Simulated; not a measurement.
# RaGe₂ in the AlB2-type structure

Computed with an electronic-structure code (plane waves, PAW, 600 eV cutoff): PBE, scalar-relativistic, no spin polarisation, 8×8×8 k-mesh, Gaussian smearing of 0.05 eV; PAW files: the program's generated set soft_2.

```
Ra Ge
1.0
     4.59729    0.00000    0.00000
    -2.29864    3.98137    0.00000
     0.00000    0.00000    5.06650
Ra Ge
1 2
Direct
  0.00000 0.00000 0.00000
  0.33333 0.66667 0.50000
  0.66667 0.33333 0.50000
```

The cell came from substitution into a structure type; whether the compound takes it is for experiment to say.

The cell is relaxed to zero pressure at this level.

The cell has space group P6/mmm (read at 0.01 Å). In it the stress is 0.00, 0.00, 0.01, 0.00, 0.00, 0.00 GPa and the largest force component 0.000 eV/Å. Each change below starts from this cell, without further relaxation. Stress is in GPa, positive in compression, in the order xx, yy, zz, yz, xz, xy; energies are counted from the cell above and are free energies with the smearing's entropy, which match forces and stress in a metal.

What happens when atom 1 (Ra) is moved by 0.12 Å along y?

The energy changes by 14.6 meV per cell, and the force on it along the shift is -0.243 eV/Å (−F/u = 2.02 eV/Å²). Stress: 0.02, 0.05, 0.15, 0.00, 0.00, 0.00.
```
atom  Fx (eV/Å)      Fy     Fz
 Ra1      0.000  -0.243  0.000
 Ge2      0.000   0.133  0.000
 Ge3      0.000   0.110  0.000
```
In a harmonic crystal the energy would rise by −½F·u = ½ × 2.02 × 0.12² eV = 14.6 meV, which matches.

What happens when atom 3 (Ge) is moved by 0.05 Å along y?

The energy changes by 5.8 meV per cell, and the force on it along the shift is -0.226 eV/Å (−F/u = 4.52 eV/Å²). Stress: 0.33, -0.33, -0.02, 0.00, 0.00, 0.00.
```
atom  Fx (eV/Å)      Fy     Fz
 Ra1      0.000   0.053  0.000
 Ge2      0.000   0.173  0.000
 Ge3      0.000  -0.226  0.000
```
In a harmonic crystal the energy would rise by −½F·u = ½ × 4.52 × 0.05² eV = 5.6 meV, which matches.

What stress follows from an engineering strain of -1 % in yz, atoms carried along?

0.00, 0.00, 0.01, 0.26, 0.00, 0.00 GPa; the energy changes by 0.8 meV per cell.
The change of the stress over the strain gives a clamped-atom stiffness of about 26 GPa for this component.

What stress follows from an engineering strain of -1 % in yy, atoms carried along?

0.45, 0.45, 0.20, 0.00, 0.00, 0.00 GPa; the energy changes by 1.4 meV per cell.
```
atom  Fx (eV/Å)      Fy     Fz
 Ra1      0.000   0.000  0.000
 Ge2      0.000  -0.036  0.000
 Ge3      0.000   0.036  0.000
```
The change of the stress over the strain gives a clamped-atom stiffness of about 45 GPa for this component, a secant value that lies under the elastic constant in tension and over it in compression, by several per cent for each per cent of strain.
In a harmonic crystal the energy would rise by V(½Cε² − σ₀ε), with σ₀ the stress of the unstrained cell, = 1.3 meV, close to the run's value; the rest is anharmonic or numerical.

All atoms and the cell are disturbed at random:
```xyz
3
Lattice="4.6018 -0.0097 -0.0523 -2.3093 4.0198 0.0365 -0.0576 0.0131 5.0862" Properties=species:S:1:pos:R:3 pbc="T T T"
Ra    0.0492   -0.0597    0.0404
Ge   -0.0720    2.6436    2.5265
Ge    2.2577    1.4393    2.5034
```
Give the energy change, the stress and the forces.

64.9 meV per cell; stress 0.65, -0.91, -0.31, -0.26, 0.57, 0.13 GPa.
```
atom  Fx (eV/Å)      Fy      Fz
 Ra1     -0.146   0.197  -0.193
 Ge2      0.195   0.382   0.097
 Ge3     -0.050  -0.579   0.096
```

All atoms and the cell are disturbed at random:
```xyz
3
Lattice="4.5785 -0.0331 0.0314 -2.3179 3.9863 -0.0400 0.0346 -0.0309 5.0405" Properties=species:S:1:pos:R:3 pbc="T T T"
Ra   -0.0017    0.0355    0.0283
Ge    0.0128    2.5950    2.4989
Ge    2.2842    1.2918    2.5046
```
Give the energy change, the stress and the forces.

13.5 meV per cell; stress 0.65, 0.27, 0.48, 0.38, -0.35, -0.14 GPa.
```
atom  Fx (eV/Å)      Fy      Fz
 Ra1      0.007  -0.123  -0.136
 Ge2     -0.063   0.221   0.066
 Ge3      0.056  -0.098   0.071
```

No spin–orbit coupling, a notable omission for heavy elements.

Run times: 7 timed runs behind this (PBE single point; inputs of 3 atoms) took 7.6 to 30 s of wall time each (median 16 s), on 2 threads of Intel Xeon 6975P-C (Granite Rapids). Launch command: `dft run input.yaml --threads 2 --pin off --max-ram 3072MiB --backend cpu --events-out ev --progress --plain --runs-dir out`. The hosts were shared with other jobs. The program was a development build.
